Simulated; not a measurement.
**What a trial cell of CdOsC6N6 relaxes into**

Computed with DFT PBE, scalar-relativistic, plane waves, PAW. Cutoff 420 eV, Gaussian smearing, Γ-centred meshes. Cell and atoms relax first on a coarse mesh and then on a finer one. In between, the cell is made exact in the group found at 0.06 Å. In metals the finer mesh still leaves noise of several meV/atom or more. The steps can't lower the symmetry of their start. Collinear spin, starting moments Os 1.0 μB.

The guess for CdOsC6N6 was made by a generator: cyanide-bridged rock-salt net of two metals, 0 guest cations a cell (Fm-3m, No. 225). Lengths were set from tabulated atomic sizes, so they are only a guess.

Space group Fm-3m (No. 225). a = 10.312 Å, b = 10.312 Å, c = 10.312 Å, α = 90.00°, β = 90.00°, γ = 90.00°
```json
{"atom": "Cd", "site": "4a", "symmetry": "m-3m", "x": "0.0000", "y": "0.0000", "z": "0.0000"}
{"atom": "Os", "site": "4b", "symmetry": "m-3m", "x": "0.5000", "y": "0.0000", "z": "0.0000"}
{"atom": "C", "site": "24e", "symmetry": "4m.m", "x": "0.1940", "y": "0.0000", "z": "0.0000"}
{"atom": "N", "site": "24e", "symmetry": "4m.m", "x": "0.3075", "y": "0.0000", "z": "0.0000"}
```

The zero of energy is the elements' standard structures at the same level (N₂ as a molecule); no fitted shifts are applied.

Question: What does it relax into?

Answer: The symmetry stays Fm-3m (No. 225). The volume per atom grows by 27.8 %, from 19.6 to 25.0 Å³. The shortest distance stays 1.17 Å (C–N). The energy falls by about 0.30 eV/atom (the start's value is from the coarse mesh). Conventional cell: a = 11.192 Å. Cd is surrounded by 6 C at 2.43 Å; Os is surrounded by 6 N at 1.99 Å; C is surrounded by 1 N at 1.17 Å and 1 Cd at 2.43 Å; N is surrounded by 1 C at 1.17 Å and 1 Os at 1.99 Å.

```
Cd Os C N
1.0
     0.00000    5.59589    5.59589
     5.59589    0.00000    5.59589
     5.59589    5.59589    0.00000
Cd Os C N
1 1 6 6
Direct
  0.00000 0.00000 0.00000
  0.50000 0.50000 0.50000
  0.78272 0.21728 0.21728
  0.21728 0.78272 0.21728
  0.21728 0.21728 0.78272
  0.21728 0.78272 0.78272
  0.78272 0.21728 0.78272
  0.78272 0.78272 0.21728
  0.67778 0.32222 0.32222
  0.32222 0.67778 0.32222
  0.32222 0.32222 0.67778
  0.32222 0.67778 0.67778
  0.67778 0.32222 0.67778
  0.67778 0.67778 0.32222
```

Question: Give its energy and gap.

Answer: The energy over the elements is +0.65 eV/atom and the gap on the 6×6×6 mesh of the 14-atom cell is 0 eV (a metal). The net moment per atom is 0.14 μB. The moment by site is Os 0.8 μB.

The separate elements lie lower, so it is unstable against them.

The last run used collinear spin and Gaussian smearing of 0.10 eV. Spin–orbit coupling, which can matter for Os, is left out. The reference form of C is held partly by dispersion forces, which this level lacks. Another magnetic order may lie lower. A structure relaxed within its symmetry needn't be a true minimum. In all, the 3 runs took 13 min on 1 thread of Arm Neoverse N1 (shared host). Site moments count only spheres around the atoms; the net moment includes the space between them.
